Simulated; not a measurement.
Sb started on a Mg site in rocksalt MgS, 64 atoms, charge +3

All numbers come from an electronic-structure code (PAW, plane waves, no spin–orbit coupling) at the single k point (¼, ¼, ¼) without its symmetry partners. The atoms were relaxed with PBEsol in a fixed cell; other functionals are single points on those atoms unless said otherwise. The valence top and gap of the host come from its small cell on a dense mesh, with the band extrema sought between the mesh points, lined up by the mean potential, PBEsol gap 2.73 eV, HSE06 gap 3.83 eV, r²SCAN gap 3.49 eV. The charge correction uses an assumed dielectric constant of 10.

Relaxed structure:

```
CELL_PARAMETERS angstrom
10.36396 0.00000 0.00000
0.00000 10.36396 0.00000
0.00000 0.00000 10.36396
ATOMIC_POSITIONS crystal
S 0.25171 0.99997 0.99940
S 0.25385 0.99996 0.49947
S 0.25393 0.50004 0.99947
S 0.25861 0.49942 0.49894
S 0.74820 0.00036 0.99976
S 0.74584 0.00025 0.49978
S 0.74589 0.50025 0.99960
S 0.74121 0.50068 0.50007
S 0.99972 0.25188 0.99932
S 0.99984 0.25401 0.49938
S 0.00013 0.74836 0.99979
S 0.00003 0.74602 0.49963
S 0.49975 0.25411 0.99931
S 0.49931 0.25872 0.49887
S 0.50014 0.74603 0.99968
S 0.50060 0.74135 0.50002
S 0.99972 0.00002 0.25131
S 0.00007 0.00036 0.74789
S 0.99973 0.49996 0.25343
S 0.00005 0.50023 0.74535
S 0.49973 0.00006 0.25351
S 0.50004 0.00007 0.74546
S 0.49939 0.49940 0.25812
S 0.50048 0.50062 0.74073
S 0.25135 0.25161 0.25096
S 0.25191 0.25224 0.74731
S 0.25199 0.74794 0.25156
S 0.25197 0.74823 0.74756
S 0.74760 0.25218 0.25160
S 0.74788 0.25239 0.74749
S 0.74793 0.74816 0.25177
S 0.74860 0.74875 0.74818
Mg 0.99994 0.00015 0.99963
Mg 0.99987 0.00015 0.49963
Mg 0.99992 0.50019 0.99950
Mg 0.99981 0.50006 0.49941
Mg 0.49996 0.00011 0.99950
Mg 0.49986 0.99990 0.49946
Mg 0.49990 0.50006 0.99926
Mg 0.24835 0.24854 0.99920
Mg 0.24383 0.24402 0.49908
Mg 0.24857 0.75155 0.99959
Mg 0.24434 0.75577 0.49963
Mg 0.75125 0.24880 0.99952
Mg 0.75562 0.24452 0.49955
Mg 0.75166 0.75181 0.99991
Mg 0.75600 0.75628 0.50009
Mg 0.24831 0.99982 0.24795
Mg 0.24851 0.00015 0.75096
Mg 0.24376 0.49974 0.24349
Mg 0.24433 0.50024 0.75525
Mg 0.75122 0.00016 0.24824
Mg 0.75156 0.00043 0.75125
Mg 0.75561 0.50022 0.24390
Mg 0.75597 0.50069 0.75566
Mg 0.99956 0.24858 0.24793
Mg 0.99992 0.24879 0.75087
Mg 0.99995 0.75152 0.24816
Mg 0.00025 0.75186 0.75125
Mg 0.49944 0.24395 0.24336
Mg 0.49994 0.24452 0.75514
Mg 0.49996 0.75577 0.24397
Mg 0.50040 0.75613 0.75562
Sb 0.49989 0.50001 0.49937
```

Chemical potentials μ are those of reference phases of the elements at zero temperature by the same functional (the usual solids, diamond for C, grey Sn, and the molecules H2, N2, O2, F2, Cl2, Br2 and S8).

```tsv
functional	E(defect) − E(host) − Σ nμ + q·E_VBM (eV)	monopole (eV)	alignment (eV)	formation energy at E_F = VBM (eV)	moment (μB)	wall time, shared host
PBEsol	0.71	1.77	0.23	2.71	0 (no spin)	4.7 s on NVIDIA GB200 (relaxation)
HSE06	-0.50	1.77	0.28	1.55	0 (no spin)	14 s on NVIDIA GB200
r²SCAN	0.72	1.77	0.28	2.77	0 (no spin)	3.7 s on NVIDIA GB200
```

Problem. How does the monopole term follow by hand for this cubic cell?

Solution. q²·α·e²/(4πε₀)/(2εL) with the Madelung constant α = 2.837 and e²/4πε₀ = 14.40 eV·Å: 9 × 2.837 × 14.40 / (2 × 10 × 10.364) = 1.77 eV.

HSE06 one-electron levels near the gap (the ten most localised at most), from the host's valence top, not corrected for the charge's images:

```csv
level (eV),spin,filling,atoms sharing it,element of the atom with most weight
-0.25,both,2.00,33.5,spread
-0.24,both,2.00,29.4,spread
-0.24,both,2.00,29.4,spread
-0.02,both,2.00,36.6,spread
-0.02,both,2.00,36.6,spread
1.35,both,0.00,11.9,Sb
```

r²SCAN one-electron levels near the gap (the ten most localised at most), from the host's valence top, not corrected for the charge's images:

```tsv
level (eV)	spin	filling	atoms sharing it	element of the atom with most weight
-0.23	both	2.00	29.2	spread
-0.23	both	2.00	29.2	spread
-0.23	both	2.00	33.6	spread
-0.01	both	2.00	36.4	spread
-0.01	both	2.00	36.4	spread
0.84	both	0.00	12.1	Sb
3.75	both	0.00	13.6	Sb
```

All elements are taken at their own reference at once; growth conditions shift these energies, within the limits that competing phases set.

One k point and a cell of this size can leave errors of several tenths of an eV in such numbers.
